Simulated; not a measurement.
Theory: DFT PBE, scalar-relativistic, plane waves, PAW. Settings: cutoff 420 eV, Γ-centred meshes spaced at most about 0.3 Å⁻¹, and about 0.25 Å⁻¹ or finer for metals (2π included), Gaussian smearing. No spin polarisation.

Temperature and zero-point effects are left out.

Question: Which of these relaxed structures of LiAl2 is the lowest in energy?
A.

```xyz
3
Lattice="0.0000 2.9871 2.9871 2.9871 0.0000 2.9871 2.9871 2.9871 0.0000" Properties=species:S:1:pos:R:3 pbc="T T T"
Li    0.0000    0.0000    0.0000
Al    1.4936    1.4936    1.4936
Al    4.4807    4.4807    4.4807
```

B.

```xyz
3
Lattice="3.4497 0.0000 0.0000 0.0000 3.4497 0.0000 0.0000 0.0000 4.9295" Properties=species:S:1:pos:R:3 pbc="T T T"
Li    0.0000    0.0000    0.0000
Al    1.7249    1.7249    0.0000
Al    0.0000    0.0000    2.4647
```

C.

```xyz
3
Lattice="4.5087 0.0000 0.0000 -2.2544 3.9047 0.0000 0.0000 0.0000 2.8560" Properties=species:S:1:pos:R:3 pbc="T T T"
Li    0.0000    0.0000    0.0000
Al    0.0000    2.6031    1.0525
Al    2.2544    1.3016    1.8035
```

Answer: C. The next of these, A, lies 221 meV/atom higher. Forms: C P-3m1; A fluorite type, Fm-3m; B P4/mmm. Counting all near atoms (those within 1.25 times the shortest distance at each site; a plus sign parts nearer from farther groups; a slash parts the counts of unlike sites): C has Li 8+6, Al 8+6; A has Li 8, Al 4+6; B has Li 6, Al 2/4. All come from invented guesses.

Cells relaxed within their symmetry can be saddle points. Some candidate types were left out of the draw beforehand, so a known form may be missing.
